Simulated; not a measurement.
Level: LDA, no spin polarisation; 420 eV; 11×11×6 Γ-centred mesh; fermi-dirac occupations (width 0.1 eV); the program, fixed geometry.

Computed maps in the lattice plane spanned by b (left to right, 3.59 Å, 11 points from zero) and c (bottom to top, 5.84 Å, 18 points from zero), 90° apart, at height 0.000 along a. The fields are smooth PAW ones with compensation charges, not the true ones near nuclei.

Valence density. Digits on a logarithmic scale: 0 up to 0.03 e/Å³, each further digit a factor of 1.6, 9 from 1.3 e/Å³ up:
```
99954444599
99654444569
65555555555
44455665544
44455665544
65555555555
99654444569
99954444599
99964334699
99954444599
99654444569
65555555555
44455665544
44455665544
65555555555
99654444569
99954444599
99964334699
```

Problem. The cell is CuS. Which atoms lie within 0.2 Å of this plane, and where (fractions of b and c)?

Solution. Cu at (0.00, 0.00), Cu at (0.00, 0.50). The whole cell:
```yaml
crystal:
  lattice:
    - [1.79746, 3.11328, 0.00000]
    - [-1.79746, 3.11328, 0.00000]
    - [0.00000, 0.00000, 5.84295]
  atoms:
    - { symbol: S, position: [0.33330, 0.33340, 0.25000] }
    - { symbol: S, position: [0.66660, 0.66670, 0.75000] }
    - { symbol: Cu, position: [0.00000, 0.00000, 0.00000] }
    - { symbol: Cu, position: [0.00000, 0.00000, 0.50000] }
```

Origin: a known structure type with other elements, at an estimated volume, so it need not be a known compound. Caveats: many states at the Fermi level without spin polarisation, so a magnetic state may lie lower; atoms or cell far from equilibrium.

The run behind this (4 atoms in its input) took 28 s on one thread of Arm Neoverse V2. Launch command: `dft run input.yaml --threads 1 --pin off --max-ram 2560MiB --backend cpu --events-out ev --progress --plain --runs-dir out`. The host was shared with other jobs. The program was a development build.
